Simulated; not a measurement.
## Is this Sn₂Pb₃Se₅ stable against decomposition?

Level of theory: DFT PBE, scalar-relativistic, plane waves, PAW. All cells share a 420 eV cutoff and Γ-centred k meshes spaced at most about 0.3 Å⁻¹ (2π included). No spin polarisation.

Formation energies are uncorrected and refer to the elements' standard structures at the same level. The references include grey tin.

Temperature and zero-point effects are left out. Weakly bound directions are ill-defined at this level, which has no dispersion term (SnSe Pnma). Spin–orbit coupling, which can matter for Pb, is left out. The reference form of Se is held partly by dispersion forces, which this level lacks.

The competitors are the elements and 7 reference phases of this chemical system (from databases or known types: PbSe, Sn3Pb, Sn3Se, SnPb, SnPb3, SnSe, SnSe2), relaxed at the same level; other known phases may be missing.

The candidate was reached from: Sn and Pb ordered on rock salt sites.

```cif
data_structure
_symmetry_space_group_name_H-M 'I4/mmm'
_symmetry_Int_Tables_number 139
_cell_length_a 4.3553
_cell_length_b 4.3553
_cell_length_c 30.7931
_cell_angle_alpha 90.000
_cell_angle_beta 90.000
_cell_angle_gamma 90.000
_cell_volume 584.11
loop_
_atom_site_label
_atom_site_type_symbol
_atom_site_symmetry_multiplicity
_atom_site_Wyckoff_symbol
_atom_site_fract_x
_atom_site_fract_y
_atom_site_fract_z
_atom_site_occupancy
Sn1 Sn 4 e 0.00000 0.00000 0.40037 1
Pb1 Pb 4 e 0.50000 0.50000 0.30026 1
Pb2 Pb 2 a 0.00000 0.00000 0.00000 1
Se1 Se 4 e 0.50000 0.50000 0.39979 1
Se2 Se 2 b 0.50000 0.50000 0.00000 1
Se3 Se 4 e 0.50000 0.50000 0.19776 1
```

The lowest competing mixture at this composition:

```tsv
phase	space group	source	share of atoms	ΔE_f (eV/atom)
PbSe	Fm-3m (No. 225)	Materials Project	0.6000	-0.565
SnSe	Pnma (No. 62)	COD	0.4000	-0.439
```

Q: What are the hull's energy here, the candidate's formation energy and its margin?

A: The hull lies at -0.515 eV/atom, the weighted sum of the last column. The candidate has -0.508 eV/atom, which is 7 meV/atom above it. The candidate matches no cell in the subsets of the Crystallography Open Database and the Materials Project at hand. Such a margin is small enough for a metastable phase. Whether it is a true minimum wasn't tested by phonons.
